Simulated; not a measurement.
The cell is TlCl built on the rocksalt prototype; cell and atoms were relaxed with r2SCAN. The symmetry is Fm-3m (No. 225, cubic); conventional cell a = 6.433 Å, 33.27 Å³ an atom. Tl is surrounded by 6 Cl at 3.22 Å; Cl is surrounded by 6 Tl at 3.22 Å.

```
CELL_PARAMETERS angstrom
0.00000 3.21636 3.21636
3.21636 0.00000 3.21636
3.21636 3.21636 0.00000
ATOMIC_POSITIONS crystal
Tl 0.00000 0.00000 0.00000
Cl 0.50000 0.50000 0.50000
```

5 runs of a plane-wave code on this cell differ in the functional (and in the settings that go with it). Levels are in eV from each run's valence top; v1 is the last filled band, c1 the first empty one.

Run A, mean stress 0.0 GPa (compression positive):
```
point     v2     v1    c1    c2
    Γ  -1.97  -1.97  7.40  7.40
    X  -2.42  -2.42  5.33  6.69
    U  -2.19  -1.37  4.72  5.30
    L  -1.81   0.00  2.71  5.19
```

Run B, mean stress +0.9 GPa (compression positive):
```
point     v2     v1    c1    c2
    Γ  -1.85  -1.85  6.92  6.92
    X  -2.30  -2.30  5.00  6.24
    U  -2.07  -1.34  4.38  4.98
    L  -1.68   0.00  2.41  4.76
```

Run C, mean stress +0.1 GPa (compression positive):
```
point     v2     v1    c1    c2
    Γ  -2.13  -2.13  8.06  8.06
    X  -2.59  -2.59  5.92  7.29
    U  -2.35  -1.44  5.29  5.89
    L  -1.96   0.00  3.23  5.77
```

Run D, mean stress +0.8 GPa (compression positive):
```
point     v2     v1    c1    c2
    Γ  -2.29  -2.29  8.62  8.62
    X  -2.76  -2.76  6.51  7.88
    U  -2.51  -1.52  5.82  6.47
    L  -2.11   0.00  3.74  6.27
```

Run E, mean stress -2.5 GPa (compression positive):
```
point     v2     v1    c1    c2
    Γ  -1.82  -1.82  6.76  6.76
    X  -2.30  -2.30  4.83  6.08
    U  -2.05  -1.37  4.17  4.79
    L  -1.64   0.00  2.16  4.58
```

Q: Match the runs to LDA, PBE, r2SCAN, r2SCANh, DDH-PBE0.

A: A is r2SCAN, B is PBE, C is r2SCANh, D is DDH-PBE0, E is LDA. In order of the gap: LDA 2.16, PBE 2.41, r2SCAN 2.71, r2SCANh 3.23, DDH-PBE0 3.74 eV.

No spin polarisation and no zero-point or thermal motion; the cell was built from a prototype and may be hypothetical.

Spin-orbit coupling is left out; in compounds of Pb, Bi, Tl or Hg it can lower a gap by up to about 1 eV, split its edges or invert the bands.

The program warns that its thresholds are loose for a hybrid's stress.

Run times: 8 timed runs behind this (inputs of 2 atoms) took 1.8 s to 2.4 min of wall time each (median 11 s), on 2 threads of Intel Xeon Platinum 8259CL (Skylake/Cascade Lake). Among them: LDA single point, 1.8 s; PBE band structure, 2.6 s; r2SCAN single point, 4.7 s; r2SCAN relaxation, 8.4 s; PBE relaxation, 13 s; r2SCANh single point, 2.4 min. Launch command: `dft run input.yaml --threads 2 --pin off --max-ram 2211MiB --backend cpu --events-out ev --progress --plain --runs-dir out`. The times give a sense of scale, and aren't a controlled comparison. The hosts were shared with other jobs. The program was a development build.
